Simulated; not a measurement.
## What a trial cell of HfBr3 relaxes into

Theory: DFT PBE, scalar-relativistic, plane waves, PAW. Cutoff 420 eV, Γ-centred k mesh, Gaussian smearing, no spin polarisation in the final step.

HfBr3 was placed on the sites of a reported RuBr3 cell (P6_3/mcm, No. 193), with Hf in place of Ru, at a guessed volume.

```xyz
8
Lattice="7.2681 0.0000 0.0000 -3.6340 6.2944 0.0000 0.0000 0.0000 6.5660" Properties=species:S:1:pos:R:3 pbc="T T T"
Hf    0.0000    0.0000    0.0000
Hf    0.0000    0.0000    3.2830
Br    1.1320    1.9607    1.6415
Br   -1.1320    1.9607    4.9245
Br    5.0041    0.0000    1.6415
Br    2.5020    4.3337    4.9245
Br   -2.5020    4.3337    1.6415
Br    2.2640    0.0000    4.9245
```

Cell and atoms relax at zero pressure; the relaxation can't lower the symmetry of the start. After a coarse first stage the cell is made exact in the group found at 0.06 Å.

Energies over the elements count from the elements' standard structures at the same level, with no empirical corrections.

Problem. Describe the relaxed structure.

Solution. It keeps P6_3/mcm (No. 193). Conventional cell: a = 7.577 Å, c = 6.167 Å. Around Hf lie 6 Br at 2.69 Å and 2 Hf at 3.08 Å; Br has 2 Hf at 2.69 Å.

```cif
data_structure
_symmetry_space_group_name_H-M 'P6_3/mcm'
_symmetry_Int_Tables_number 193
_cell_length_a 7.5774
_cell_length_b 7.5774
_cell_length_c 6.1671
_cell_angle_alpha 90.000
_cell_angle_beta 90.000
_cell_angle_gamma 120.000
_cell_volume 306.65
loop_
_atom_site_label
_atom_site_type_symbol
_atom_site_symmetry_multiplicity
_atom_site_Wyckoff_symbol
_atom_site_fract_x
_atom_site_fract_y
_atom_site_fract_z
_atom_site_occupancy
Hf1 Hf 2 b 0.00000 0.00000 0.00000 1
Br1 Br 6 g 0.29062 0.29062 0.25000 1
```

Problem. What are its volume, energy, density and gap?

Solution. The volume per atom is 38.3 Å³ and the density is 4.5 g/cm³. The energy over the elements is -1.33 eV/atom and the gap on the 6×6×6 mesh is 0 eV (a metal).

The final run used a 6×6×6 mesh on its 8-atom cell and 0.10 eV smearing. For metals, differences of a few meV/atom aren't resolved. No dispersion correction is applied, so the spacing between layers, chains or molecules is poorly fixed, and with it the volume and density. Spin–orbit coupling is left out. Symmetry constrained the relaxation, so the result can be a saddle point.

Cost: 4 runs of about 6.6 core-minutes in all, on Arm Neoverse V1 (shared hosts).